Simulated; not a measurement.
## LaGa₆: reading a single point

```
La Ga
1.0
     5.24743    0.00000    0.00000
     0.00000    5.24743    0.00000
     0.00000    0.00000    5.24743
La Ga
1 6
Cartesian
  0.0000 0.0000 0.0000
  2.6237 2.6237 1.0605
  2.6237 2.6237 4.1869
  1.0605 2.6237 2.6237
  4.1869 2.6237 2.6237
  2.6237 1.0605 2.6237
  2.6237 4.1869 2.6237
```

The numbers come from plane-wave PAW DFT: PBE, no spin polarisation, 420 eV, 5×5×5 Γ-centred k points, methfessel-paxton occupations (width 0.0493 eV). Nothing was relaxed.

**Stress.** The pressure is 35.1 GPa (compression positive), so with the atoms held at these fractions the cell would first expand; the forces are large, so a full relaxation may end otherwise.
**Formation energy.** 1.00 eV an atom against the elements' usual phases (free molecules for gases, crystals otherwise, with no correction for O₂ or N₂), so at this geometry it isn't bound against them. Relaxing would lower it.
**Electronic structure.** It is a metal, with about 2.3 states/eV a cell as the mean within 0.25 eV of the Fermi level, mostly La f (40 %), La d (31 %) and Ga p (23 %).
**Forces.** The largest is on Ga4 (and as large on other atoms): 5.19 eV/Å, components (-5.19, 0.00, 0.00). It makes 0° with the line to a nearest neighbour, Ga5 at 2.12 Å, pointing towards it.
**Contacts.** Ga–Ga at 2.12 Å: least valence density 0.69 e/Å³ and ELF 0.55 there. La–Ga at 3.86 Å: least valence density 0.06 e/Å³ and ELF 0.08 there. These are pseudo-fields; inside the PAW spheres they differ from the all-electron ones.
**Charges.** Bader charges in e: La +1.54, Ga -0.26. In the mean La gives up most and Ga takes most.

Origin: a known structure type with other elements, at an estimated volume, so it need not be a known compound. Caveats: atoms or cell far from equilibrium; f levels without a U or exact exchange are poorly placed.

The run behind this (7 atoms in its input) needed 56 s on one thread (processor not recorded). The program was a development build.
